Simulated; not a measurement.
Suppose TiNb takes space group P4/mmm (No. 123), with Ti on 1d; Nb on 1a. The guess for TiNb was made by a generator: ordered superstructure of fcc (sublattice all; occupants of the shared sites, in ratio, Nb: 1, Ti: 1).

All numbers below come from an electronic-structure code, DFT PBE, scalar-relativistic, plane waves, PAW. Cutoff 420 eV, Γ-centred mesh, Gaussian smearing, no spin polarisation.

The zero of energy is the elements' standard structures at the same level; no fitted shifts are applied.

Problem. Predict the relaxed structure.

Solution.

Space group P4/mmm (No. 123). a = 2.764 Å, b = 2.764 Å, c = 4.673 Å, α = 90.00°, β = 90.00°, γ = 90.00°
| atom | site | symmetry | x | y | z |
| --- | --- | --- | --- | --- | --- |
| Ti | 1d | 4/mmm | 0.5000 | 0.5000 | 0.5000 |
| Nb | 1a | 4/mmm | 0.0000 | 0.0000 | 0.0000 |

It has the CuAu (L1_0) type. Around Ti lie 4 Ti at 2.76 Å and 8 Nb at 3.05 Å; Nb is surrounded by 4 Nb at 2.76 Å and 8 Ti at 3.05 Å. Another local minimum with the same sites may exist.

Problem. Where does its energy lie, and is it a metal?

Solution. The energy over the elements is +0.11 eV/atom. The gap on the 18×18×14 mesh of the 2-atom cell is 0 eV (a metal). It can't be a ground state, since the elements alone are lower.

The last run used Gaussian smearing of 0.10 eV. Symmetry constrained the relaxation, so the result can be a saddle point.

Wall time of the runs with 2 atoms in the input, where recorded: PBE single point (2 runs), 1.8 to 6.5 s each; PBE cell relaxation, 4.6 min. They ran on one thread of Intel Xeon Platinum 8259CL (Skylake/Cascade Lake). The times give a sense of scale, and aren't a controlled comparison. The hosts were shared with other jobs. The program was a development build.
